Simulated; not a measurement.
## Structures of Cs3N2: which is lowest?

Plane-wave DFT with scalar-relativistic PAW potentials, cutoff 420 eV, Γ-centred meshes chosen by cell and gap, Gaussian smearing with energies taken to zero width. Every cell was relaxed (cell and atoms) in a run of its own, within the symmetry of its start. Functional: PBE.

Relaxed structures (starts from databases or built by putting these elements on another compound's sites):
A. R32, 5 atoms in the computed cell, a = 7.417 Å, c = 11.676 Å; sites (symmetry × multiplicity) Cs .2 × 9, N 3. × 6; start: built
B. P-62m, 5 atoms in the computed cell, a = 8.248 Å, c = 3.978 Å; sites (symmetry × multiplicity) Cs m2m × 3, N -6.. × 2; start: built

**Question.** Rank them by energy. Could pressure change the order?

**Answer.**
| structure | group | E − E(lowest) (meV/atom) | V (Å³/atom) | gap on mesh (eV) |
| --- | --- | --- | --- | --- |
| B | P-62m | 0.0 | 46.87 | 0.00 |
| A | R32 | 12.6 | 37.08 | 0.00 |

B is lowest, 13 meV/atom under A. A is denser by 9.79 Å³/atom, so pressure favours it: ΔE/ΔV, with ΔE in eV and 1 eV/Å³ = 160.2 GPa, gives about 0.2 GPa for equal enthalpy if both cells were rigid, a rough figure since the two compress differently. Other structures may lie lower than all of these, and vibrations aren't counted.

Spin-orbit coupling is left out, which matters for the bands of heavy elements. Magnetic cells started from one order each; another order can shift an energy by tens of meV per atom.

Run times: of two timed runs behind this (PBE cell relaxation; inputs of 5 atoms), the shorter needed 4.3 min of wall time and the longer 6.4 min, on one thread of Arm Neoverse V1 or Arm Neoverse V2. Launch command: `dft run input.yaml --threads 1 --pin off --max-ram 2560MiB --backend cpu --events-out ev --progress --plain --runs-dir out`. The hosts were shared with other jobs. The program was a development build.
